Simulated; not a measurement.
# ZnO with an O vacancy: Gradients around a point defect

Defect: an O vacancy, neutral cell, 47 atoms; a supercell of ZnO (wurtzite type, P6_3mc) built from a structure deposited in the COD, with the ions relaxed around the defect (PBE).

```
Zn O
1.0
     6.49862    0.00000    0.00000
    -4.87396    8.44195    0.00000
     0.00000    0.00000   10.41142
Zn O
24 23
Direct
  0.17934 0.21236 0.24219
  0.16756 0.22097 0.75412
  0.16156 0.55211 0.24887
  0.16611 0.55512 0.74779
  0.18750 0.91492 0.24098
  0.16885 0.89120 0.75433
  0.63423 0.20943 0.24185
  0.66354 0.22035 0.75389
  0.67180 0.55898 0.24929
  0.66736 0.55601 0.74763
  0.66546 0.88864 0.25000
  0.66675 0.88940 0.74686
  0.33360 0.11096 0.02790
  0.33314 0.11118 0.50071
  0.33452 0.44440 0.99990
  0.33257 0.44270 0.49759
  0.33305 0.77747 0.00014
  0.33060 0.77849 0.49704
  0.83261 0.11001 0.00050
  0.83524 0.11363 0.49655
  0.83158 0.44344 0.99947
  0.83044 0.44124 0.49783
  0.83459 0.77916 0.99954
  0.83830 0.77990 0.49756
  0.33322 0.11123 0.68969
  0.33393 0.44120 0.19116
  0.33214 0.44240 0.68953
  0.32921 0.77923 0.19148
  0.33117 0.77836 0.68908
  0.83473 0.11303 0.19168
  0.83543 0.11353 0.68912
  0.82488 0.43747 0.19050
  0.83101 0.44164 0.68955
  0.84320 0.78346 0.19087
  0.83718 0.77928 0.68932
  0.16832 0.22101 0.43354
  0.17076 0.21861 0.94587
  0.16551 0.55475 0.43976
  0.16565 0.55457 0.93981
  0.16958 0.89230 0.43252
  0.17244 0.89559 0.94536
  0.66238 0.22018 0.43329
  0.65714 0.21806 0.94532
  0.66793 0.55641 0.44012
  0.66817 0.55691 0.93929
  0.66663 0.88917 0.44079
  0.66576 0.88844 0.93848
```

Atom numbers follow the list; atoms alike are taken as one site, whose name carries the number of the first.

The vacancy sits at fractional position (0.3333, 0.1111, 0.1895).

Computed with an electronic-structure code: DFT, r2SCAN, plane waves and PAW, scalar-relativistic, collinear spin, 500 eV cutoff, Γ-centred 3×2×2 k-points, Fermi–Dirac smearing 0.01 eV. Start moments as typed (μB): 0.5 0 0 0 0.5 0 0.5 0 0 0 0 0 0.5 0 0 0 0 0 0 0 0 0 0 0 0 0 0 0 0 0 0 0 0 0 0 0 0 0 0 0 0 0 0 0 0 0 0 by atom.

C_Q = eQV_zz/h, which is 24.18 MHz for Q = 1 b and V_zz = 10²¹ V/m²; η = (V_xx − V_yy)/V_zz.

Moments used: Q(67Zn) = 122.0 mb; Q(17O) = -25.58 mb.

The last gradient column comes from a run on the pure host: its own cell of 4 atoms at the same lattice, r2SCAN, 12×12×7 k-points, ions relaxed with PBE. Small differences can come from the two k-meshes.

Q: List the sites by distance from the defect with their parameters.

A: The start moments die out, and the cell ends without spin.

```json
{"site": "Zn13", "atoms alike": "1", "distance (Å)": "1.68", "V_zz (10²¹ V/m²)": "1.09", "η": "0.04", "C_Q (MHz)": "3.21", "V_zz (η) in the pure host": "0.53 (0.00)"}
{"site": "Zn5", "atoms alike": "1", "distance (Å)": "1.74", "V_zz (10²¹ V/m²)": "1.49", "η": "0.20", "C_Q (MHz)": "4.39", "V_zz (η) in the pure host": "0.53 (0.00)"}
{"site": "Zn7", "atoms alike": "1", "distance (Å)": "1.78", "V_zz (10²¹ V/m²)": "2.28", "η": "0.26", "C_Q (MHz)": "6.72", "V_zz (η) in the pure host": "0.53 (0.00)"}
{"site": "Zn1", "atoms alike": "1", "distance (Å)": "1.81", "V_zz (10²¹ V/m²)": "2.87", "η": "0.13", "C_Q (MHz)": "8.48", "V_zz (η) in the pure host": "0.53 (0.00)"}
{"site": "O37", "atoms alike": "1", "distance (Å)": "3.12", "V_zz (10²¹ V/m²)": "1.56", "η": "0.94", "C_Q (MHz)": "-0.964", "V_zz (η) in the pure host": "-0.27 (0.00)"}
{"site": "O41", "atoms alike": "1", "distance (Å)": "3.13", "V_zz (10²¹ V/m²)": "1.53", "η": "0.83", "C_Q (MHz)": "-0.948", "V_zz (η) in the pure host": "-0.27 (0.00)"}
{"site": "O31", "atoms alike": "1", "distance (Å)": "6.13", "V_zz (10²¹ V/m²)": "-0.24", "η": "0.97", "C_Q (MHz)": "0.147", "V_zz (η) in the pure host": "-0.27 (0.00)"}
{"site": "Zn4", "atoms alike": "1", "distance (Å)": "6.76", "V_zz (10²¹ V/m²)": "1.03", "η": "0.22", "C_Q (MHz)": "3.05", "V_zz (η) in the pure host": "0.53 (0.00)"}
```

The nearest sites are listed, then the nearest (where missing) and the farthest of each element: 8 of 47 sites, with |V_zz| up to 2.50 on the others.

Against the pure host, among the host's own atoms, the gradient tensor moves most on Zn1 at 1.81 Å, by 3.09 along its most changed direction (V_zz from 0.53 to 2.87, now along another axis); on Zn4, the farthest listed (6.76 Å), it moves by 0.51. On Zn5, Zn7, Zn1 and O31 the largest value lies along another axis than in the host, so the two V_zz can't be compared directly.

The defect repeats with the cell of 47 atoms, so it feels its images. O31 and Zn4 lie about as near to a second image as to the first, so V_zz and η there (zeros too) aren't those beside a lone defect. The shape of the repeated cell lowers the symmetry of the defect's site from 3m to 1, so η and the spread among like neighbours partly reflect the cell. The program didn't check the stability of this electronic state in full, so a lower one may lie near. With these PAW files V_zz is typically within 2 to 3 % of all-electron values, but misses above 10 % occur on Zn.  Where η is near 1 the sign of V_zz means little.

Of two timed runs behind this (inputs of 4 to 47 atoms), the shorter took 44 s of wall time and the longer 4.3 min, on 1 to 4 threads of Arm Neoverse N1 or Intel Xeon 6975P-C (Granite Rapids). Launch command of the longer: `dft run input.yaml --threads 4 --pin off --max-ram 10240MiB --backend cpu --events-out ev --progress --plain --runs-dir out`. The machines were shared, so the times are rough. The program was a development build.
